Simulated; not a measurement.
Calculated coordination and Cl-35 quadrupole coupling for Yb4Cl6O

Cell: a structure deposited in the COD whose atoms were relaxed with PBE, the cell held.

Space group P6_3mc (No. 186); a = 9.1460, c = 6.8940 Å, γ = 120.00°.

| site | Wyckoff | site symmetry | x | y | z |
| --- | --- | --- | --- | --- | --- |
| Yb1 | 2b | 3m. | 0.3333 | 0.6667 | 0.4338 |
| Yb3 | 6c | .m. | 0.1981 | 0.8019 | 0.0006 |
| Cl9 | 6c | .m. | 0.4634 | 0.5366 | 0.7131 |
| Cl15 | 6c | .m. | 0.1391 | 0.8609 | 0.3858 |
| O | 2b | 3m. | 0.3333 | 0.6667 | 0.1091 |

One atom of each set is listed.

Method: Kohn–Sham DFT, r2SCAN, plane waves and PAW, scalar-relativistic, 500 eV cutoff, Γ-centred 3×3×3 k-points, Fermi–Dirac smearing 0.02 eV.

Q(Cl-35) = -81.12 mb.

(1) Order the Cl environments from the weakest to the strongest quadrupole coupling.
A. Cl9: 6 Yb at 2.82–3.56 Å
B. Cl15: 4 Yb at 2.82–3.09 Å

Answers

(1) B (3.71 MHz, η = 0.10), A (4.81 MHz, η = 0.00).

Like point charges on the first shell alone (each adding as 1/d³) would put Cl15 above Cl9: the covalent part of each bond and the atoms beyond the first shell count as well.

Without spin–orbit coupling the gradients at and beside Yb can be off by some per cent, at some sites by more.

The run behind this (22 atoms in its input) took 1.7 min (wall time) on one thread of Intel Xeon 6975P-C (Granite Rapids). The command was `dft run input.yaml --threads 1 --pin off --max-ram 3072MiB --backend cpu --events-out ev --progress --plain --runs-dir out`. The host was shared with other jobs. The program was a development build.
